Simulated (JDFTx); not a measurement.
Set up this calculation in JDFTx 1.7.0 (patched build), as the native input.

| Quantity | Value |
| --- | --- |
| Task | single point |
| Functional | PBE |
| Potentials or basis | PseudoDojo-SR-PBE-0.5-standard with smoothed tails |
| Cutoff | 1279 eV |
| Density cutoff | 10231 eV |
| k mesh | 11 × 11 × 11 |
| Occupations | fermi-dirac, width 0.05 eV |
| Spin | collinear spin, ferromagnetic start |
| Starting moments | [3.0, 0.0] μB |
| Local potential set to -Z/r beyond | 6 bohr |
| Density cutoff over wavefunction cutoff | 8 |
| Max SCF steps | 100 |
| SCF threshold on the energy | 1e-09 Ha |
| Solver of the electrons | scf |
| Further solve for the empty bands | yes |

The system is CrN.

```
CELL_PARAMETERS angstrom
2.50869 0.00000 0.00000
0.00000 2.50869 0.00000
0.00000 0.00000 2.50869
ATOMIC_POSITIONS crystal
Cr 0.50000 0.50000 0.50000
N 0.00000 0.00000 0.00000
```

The cell was built by a generator and needn't be a form met in nature.

The input as run:

CrN.in

```
lattice \
    4.7407370316     0.0000000000     0.0000000000 \
    0.0000000000     4.7407370316     0.0000000000 \
    0.0000000000     0.0000000000     4.7407370316
coords-type Lattice
ion Cr     0.5000000000     0.5000000000     0.5000000000 1
ion N      0.0000000000     0.0000000000     0.0000000000 1

ion-species pseudo/Cr.upf
ion-species pseudo/N.upf
elec-cutoff 47 376
elec-ex-corr gga-PBE
kpoint-folding 11 11 11
elec-smearing Fermi 0.0018374661
elec-n-bands 17
spintype z-spin
initial-magnetic-moments Cr 3
elec-initial-magnetization 3 no
electronic-SCF nIterations 100 energyDiffThreshold 1e-09
electronic-minimize nIterations 30 energyDiffThreshold 1e-7
converge-empty-states yes
forces-output-coords Cartesian

dump-name run.$VAR
dump End Ecomponents EigStats BandEigs Kpoints Forces Stress ElecDensity Dtot
```

Potentials or basis: PseudoDojo-SR-PBE-0.5-standard with smoothed tails.

Command:

```sh
$ jdftx -c 1 -i CrN.in -o CrN.out
```

Results of the run:

```yaml
Pressure: 1.4 GPa
Band_gap_on_the_k_mesh: none (metal or under the smearing width)
Net_moment: 0.97 μB per cell
Absolute_moment: 1.31 μB per cell
Site_moments: Cr +1.15; N -0.19 μB
Loewdin_charges: Cr +0.71; N -0.65 e
```

Caveat: the empty levels aren't tightly converged; a cell with one magnetic atom can't hold antiferromagnetic order, which such compounds often take.

Wall time 57 s on 1 thread of Intel(R) Xeon(R) 6975P-C (Granite Rapids), on a shared host, peak memory 0.17 GiB.
